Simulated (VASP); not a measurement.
## TiNCl: single point with r2SCAN

Crystal: TiNCl.

```
N Cl Ti
1.0
     3.81071    0.00000    0.00000
     0.00000    3.38293    0.00000
     0.00000    0.00000    8.09750
N Cl Ti
2 2 2
Direct
  0.75000 0.75000 0.94460
  0.25000 0.25000 0.05540
  0.25000 0.25000 0.66804
  0.75000 0.75000 0.33196
  0.25000 0.75000 0.88068
  0.75000 0.25000 0.11932
```

The cell was built by a generator and needn't be a form met in nature.

| Property | Result |
| --- | --- |
| Program | VASP 6.6.1 |
| Task | single point |
| Functional | r2SCAN |
| Potentials or basis | VASP PAW PBE potentials, release 64 (N, Cl, Ti_sv) |
| Cutoff | 520 eV |
| k mesh | 5 × 5 × 3 |
| Occupations | gaussian, width 0.025 eV |
| Spin | no spin polarisation |
| Dipole correction | no |
| Further INCAR settings | ALGO = Normal; EDIFF = 1e-07; NBANDS = 33 |

```
Pressure               : -6.0 GPa
Largest force          : 2.926 eV/Å
Band gap on the k mesh : 1.41 eV, indirect (least direct gap 1.48 eV)
```

Forces on the atoms (eV/Å):
```
N    0.000  0.000  1.020
N    0.000  0.000 -1.020
Cl   0.000  0.000 -0.318
Cl   0.000  0.000  0.318
Ti   0.000  0.000  2.926
Ti   0.000  0.000 -2.926
```

Stress tensor (GPa, compression positive):
```
-4.25  0.00  0.00
 0.00 -6.86  0.00
 0.00  0.00 -7.02
```

Levels at points of the mesh, in eV from the valence-band top:
```csv
k point,band 22,band 23,band 24,band 25,band 26,band 27
"(0.00, 0.00, 0.00)",-1.61,-0.11,0.00,1.48,1.55,1.84
```

Run time: 3.4 min on 1 thread of Intel(R) Xeon(R) Platinum 8259CL CPU @ 2.50GHz (Skylake/Cascade Lake), on a shared host, peak memory 0.24 GiB.

Caveat: the PAW data sets were made with another functional, which shifts forces and pressure a little; an odd mesh through Γ misses points on the zone boundary, where band edges often lie.
